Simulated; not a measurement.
Si3GeO8 (tetragonal HfO2 sites, Pmm2) by several functionals

All numbers come from an electronic-structure code. No magnetic order. The prototype was imposed, so other structures may be more stable.

Structure: Si3GeO8 on the sites of tetragonal HfO2 (relaxed group Pmm2) (no longer in that coordination), at its r2SCAN minimum. It is orthorhombic, Pmm2 (No. 25); a = 3.333 Å, b = 5.584 Å, c = 6.287 Å in the conventional setting, 9.75 Å³ an atom. Around Si lie 6 O at 1.66–2.06 Å; around Si lie 6 O at 1.64–2.14 Å; around O lie 1 Si at 1.66 Å and 1 Ge at 1.72 Å; around O lie 2 Si at 1.64 Å; around O lie 4 Si at 1.75–2.14 Å; around O lie 3 Si at 1.77–2.06 Å; around Ge lie 4 O at 1.72–1.84 Å; around O lie 2 Si at 1.66 Å (further sites aren't listed).

```
Si O Ge
1.0
     3.33321    0.00000    0.00000
     0.00000    5.58394    0.00000
     0.00000    0.00000    6.28663
Si O Ge
3 8 1
Direct
  0.50000 0.00000 0.58761
  0.00000 0.75255 0.93070
  0.00000 0.24745 0.93070
  0.50000 0.77122 0.41943
  0.00000 0.00000 0.07246
  0.00000 0.00000 0.67103
  0.50000 0.76142 0.83734
  0.50000 0.22878 0.41943
  0.00000 0.50000 0.06913
  0.00000 0.50000 0.67460
  0.50000 0.23858 0.83734
  0.50000 0.50000 0.55023
```

Relaxed lattice by functional, symmetry kept:

| functional | k mesh | a (Å) | b (Å) | c (Å) | volume (Å³/atom) |
| --- | --- | --- | --- | --- | --- |
| PBE | 8×4×6 | 3.447 | 5.561 | 6.925 | 11.06 |
| r2SCAN | 6×4×4 | 3.333 | 5.584 | 6.287 | 9.75 |
| PBEsol | 6×4×4 | 3.440 | 5.510 | 6.437 | 10.17 |

On this one geometry the levels give:

| level | k mesh | gap (eV) | kind | edges | least direct gap (eV) |
| --- | --- | --- | --- | --- | --- |
| PBE | 8×6×4 | 4.07 | indirect | Z–U (0.70) → Γ | 4.25 |
| PBE+SOC | 8×6×4 | 4.07 | indirect | Z–U (0.68) → Γ | 4.25 |
| r2SCAN | 8×6×4 | 4.75 | indirect | Z–U (0.68) → Γ | 4.97 |

PBE: smearing of 0.02 eV; the others have fixed occupations.
Wave cutoffs: 420 eV, 500 eV (r2SCAN).
Points off the special ones are mesh points or PBE's searched band edges, reused at the other levels. Run but not listed, since they were read on a mesh alone, on too coarse a mesh, or into states of the vacuum: HSE06, PBE0.

With r2SCAN the valence top lies at Z–U (0.68 of the way from Z) and the conduction bottom at Γ, 4.75 eV higher; the smallest vertical gap, at Γ, is 4.97 eV. Spin-orbit coupling changes the PBE gap by -0.001 eV, to 4.07 eV.

For gaps to 0.1 eV, spin-orbit coupling (up to 0.01 eV here) can be left out. Among these functionals the gap stays indirect.

On the PBEsol cell (a = 3.440 Å, b = 5.510 Å, c = 6.437 Å), with PBEsol: One optical level at Γ is imaginary (78i cm⁻¹, printed negative), so this structure is unstable at this level. The electronic dielectric tensor ε∞ is 3.31, 3.53 and 2.80 along x, y and z. Born charges, averaged over directions: Si +3.49 to +3.54, O -1.98 to -1.50, Ge +3.49 e. The program notes that the ground state's band table doesn't vouch for all the bands that the response reads.

Only the levels marked +SOC include spin-orbit coupling.

Cost: 7 timed runs behind this needed 6.3 s to 2.2 min of wall time each (median 56 s), on one NVIDIA H100 GPU, with 2 threads of AMD EPYC 7R13 (Zen 3). For example: r2SCAN single point (12 atoms), 6.3 s; PBE band structure (12 atoms), 11 s; PBEsol phonon run, 56 s; r2SCAN relaxation (12 atoms), 64 s; PBEsol relaxation (12 atoms), 70 s; PBE relaxation (12 atoms), 2.2 min. The times give a sense of scale, and aren't a controlled comparison. The hosts were shared, so the times are rough. The program was a development build.
